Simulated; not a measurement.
LaP (zincblende), relaxed with r2SCAN, was run in a PAW code under altered settings. All numbers are computed, without spin polarisation but where a row says otherwise.

```yaml
crystal:
  lattice:
    - [0.00000, 3.31641, 3.31641]
    - [3.31641, 0.00000, 3.31641]
    - [3.31641, 3.31641, 0.00000]
  atoms:
    - { symbol: La, position: [0.00000, 0.00000, 0.00000] }
    - { symbol: P, position: [0.25000, 0.25000, 0.25000] }
```

The base run's other keys:
```yaml
kpoints:
  mp_grid: { grid: [4, 4, 4] }
hamiltonian:
  xc: hse06
scf:
  occupations: { method: fixed }
  n_extra_bands: 4
```

It takes 14 iterations with 1411 plane waves at 420 eV and 8 k points, and leaves a mean stress of -0.31 GPa. The gap over this mesh is 2.107 eV.

Outcomes, with energy and stress as changes against the base:
```csv
setting,outcome,ΔF (meV/atom),Δ mean stress (GPa),gap on the mesh (eV),iterations
"PBE hybrid, exx coeff 0.4, unscreened",converged,–,0.0,3.584,18
"PBE hybrid, exx coeff 0.3, omega 0.2078 1/Å",converged,–,0.0,2.237,14
"PBE hybrid, exx coeff 0.5, unscreened",converged,–,0.0,4.149,18
hamiltonian.xc: hf,converged,–,+5.9,7.245,22
basis.ecutwfc: 80,"converged, warned",+7394,+8.5,2.319,15
scf.occupations: gaussian 0.2,converged,0.0,0.0,2.107,15
```
A dash marks a value that wasn't obtained or can't be compared. Stress is positive in compression.

- PBE hybrid, exx coeff 0.4, unscreened. That is 40 % exact exchange, at all ranges, against HSE06's 25 % screened at 0.208 1/Å. The mean stress moves by 0.0 GPa and the gap on the mesh by +1.476 eV (to 3.584). Totals of different functionals aren't comparable.
- PBE hybrid, exx coeff 0.5, unscreened. That is 50 % exact exchange, at all ranges, against HSE06's 25 % screened at 0.208 1/Å. The mean stress moves by 0.0 GPa and the gap on the mesh by +2.042 eV (to 4.149). Totals of different functionals aren't comparable.
- hamiltonian.xc: hf. The mean stress moves by +5.9 GPa and the gap on the mesh by +5.138 eV (to 7.245). It's another functional on the same cell, so totals aren't comparable.
- basis.ecutwfc: 80. 113 plane waves in place of 1411. The free energy moves by +7394 meV an atom, the mean stress by +8.5 GPa and the gap on the mesh by +0.212 eV (to 2.319). The basis is too small: these are errors of the cutoff. Warned: cutoff below recommended.

Within 1 meV an atom, 0.1 GPa and 0.005 eV of the base stay: scf.occupations: gaussian 0.2.

The runs are scalar-relativistic, without spin-orbit coupling.

The program warns that its thresholds are loose for a hybrid's stress.

The meshes of the hybrids are coarse, so their gaps aren't converged to the digits shown.

Cost: 7 timed runs behind this (inputs of 2 atoms) took 3.6 to 13 s of wall time each (median 12 s), on 4 threads (processor not recorded). Of these: HSE06 single point, 11 s. Launch command: `dft run input.yaml --threads 4 --pin off --max-ram 3686MiB --backend cpu --events-out ev --progress --plain --runs-dir out`. The program was a development build.
